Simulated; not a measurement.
Input

```yaml
crystal:
  lattice:
    - [-2.0985562613, 2.0985562613, 2.0985562613]
    - [2.0985562613, -2.0985562613, 2.0985562613]
    - [2.0985562613, 2.0985562613, -2.0985562613]
  atoms:
    - { symbol: Na, position: [0.0, 0.0, 0.0] }
hamiltonian:
  xc: pbe
  pseudopotentials:
    kind: paw
    paw:
      Na: "pseudopotentials/Na.paw"
basis:
  ecutwfc: 300
  fft_grid_basis: typed
kpoints:
  mp_grid: { grid: [11, 11, 11], shift: [0, 0, 0] }
magnetization:
  spin_polarized: false
scf:
  occupations: { method: fermi_dirac, width: 0.1 }
  lower_state_search: "off"
output:
  stress: true
```

Terminal output

```
Warning: basis.ecutwfc = 300 eV is below the records' recommended 420 eV, and the density's cutoff is lower with it unless basis.ecutrho_ratio is high enough to keep the records' density cutoff: compare with a run at a higher cutoff
Engine: dft, x86_64-unknown-linux-gnu
Pseudopotentials: kind: paw
Pseudopotential: Na, paw, valence charge 9, recommended cutoff 420 eV (normal) 
Functional definition: PBE
  parameter kappa = 0.804
  parameter beta = 0.06672455060314922
  exchange = pbe_x(kappa = kappa, mu = beta*pi^2/3)
  correlation = pbe_c(beta = beta)
Crystal: 1 atoms, lattice volume = 36.968 Å³
Basis set: ecut = 300 eV, 429 PW (Γ)
Bands: 9, of which v1, the nominal top of the filled ones, is band 5 counted from 1 (4 counted from 0)
Symmetry: 48 space group operations
Space group: Im-3m (ITA 229), of the structure as read, at distance tolerance 3.3e-5 Å
k-points: 56 of 1331
Non-local potential: Na, projectors of the file, l = 0: 3, l = 1: 2, l = 2: 1
PAW form: soft (Blöchl's): semilocal exchange-correlation on the pseudo side does not see the compensation charge
PAW one-centre angular grid: Na, 110 points (default); XC on 64 Gauss nodes
Initial density: superposition of atomic densities (neutral atoms: chi_scale 0, normalization atom), corrected by the library's trained network
Initial wavefunctions: pseudopotential atomic-orbital guess
Functional: x = pbe(κ = 0.804, μ = 0.2195149727645171), c = pbe(β = 0.06672455060314922)
SCF iter   1: F=—  HF=-1486.378647 eV  |F-HF|=—  |Δ(HF+E_count)|=         —  Δρ=2.26e-3  dr2=3.44e-4  ethr=1.77e-3  ⟨swp⟩=4.9  Hψ=3046  notcnv=0
SCF iter   2: F=—  HF=-1486.378303 eV  |F-HF|=—  |Δ(HF+E_count)|=   3.44e-4  Δρ=9.93e-4  dr2=6.12e-5  ethr=3.83e-6  ⟨swp⟩=2.2  Hψ=1182  notcnv=0
SCF iter   3: F=—  HF=-1486.378346 eV  |F-HF|=—  |Δ(HF+E_count)|=   4.37e-5  Δρ=2.06e-4  dr2=6.11e-6  ethr=6.80e-7  ⟨swp⟩=2.0  Hψ=670  notcnv=0
SCF iter   4: F=—  HF=-1486.378350 eV  |F-HF|=—  |Δ(HF+E_count)|=   3.19e-6  Δρ=4.77e-5  dr2=2.27e-7  ethr=6.79e-8  ⟨swp⟩=2.0  Hψ=755  notcnv=0
iter 5 did not close the SCF: its close was put off for the readings that it lacked (scf_convergence_deferred on its scf_iter line)
SCF iter   5: F=-1486.378349 eV  HF=-1486.378349 eV  |F-HF|=3.21e-8  |Δ(HF+E_count)|=   1.19e-7  Δρ=1.33e-5  dr2=2.63e-8  ethr=2.52e-9  ⟨swp⟩=2.0  Hψ=754  notcnv=0
SCF iter   6: F=-1486.378349 eV  HF=-1486.378349 eV  |F-HF|=2.38e-9  |Δ(HF+E_count)|=   1.25e-8  Δρ=3.96e-6  dr2=2.42e-9  ethr=2.92e-10  ⟨swp⟩=1.7  Hψ=1527  notcnv=0
SCF 1 converged in 6 iterations: F = -1486.378349 eV  dr2 = 2.42e-9
SCF converged after 6 iterations
Free energy (F): -1486.378349 eV
Harris-Foulkes:  -1486.378349 eV  (|F-HF|=2.38e-9)
Internal energy: -1486.364463 eV  (E = F + TS)
E sigma→0 (E₀):  -1486.371406 eV
Entropy (-TS):   -0.013887 eV (-13.887 meV/atom)
Fermi energy:    1.774511 eV
--- Per-component energies (eV) ---
  E_band       = -241.383510
  E_kinetic    = 120.823912
  E_local      = -1441.676985  (includes V_loc(G=0)·N_el)
  E_nonlocal   = 114.611202
  E_hartree    = 527.290969
  E_xc         = -38.477723
  E_vxc        = -49.441394  (∫ρ·V_xc dr)
  E_paw        = -263.266915  (= ΣΔE_a)
  E_vpaw       = -40.280998  (= ΣTr[D̂ρ^β])
  E_aug_tail   = -0.000161  (compensation charges beyond the density's cutoff)
  E_ewald      = -505.668762
  E_smearing   = -0.013887  (= −TS)
  E_closure    = -0.000000  (closes the sum)
  Σ components = -1486.378349   (vs F -1486.378349, Δ=0.00e0)
--- Stress (GPa, compression-positive) ---
       -0.007869       0.000000      -0.000000
        0.000000      -0.007869       0.000000
        0.000000      -0.000000      -0.007869
  P = ⅓ Tr σ = -0.0079 GPa (-0.079 kbar)
```

Launched by

```sh
dft run input.yaml --threads 1 --pin off --max-ram 3584MiB --backend cpu --events-out ev --progress --plain --runs-dir out
```

On 1 thread of Intel(R) Xeon(R) Platinum 8259CL CPU @ 2.50GHz (Skylake/Cascade Lake) (shared host) this took about 1.1 s of wall time and 1.1 s of CPU time.
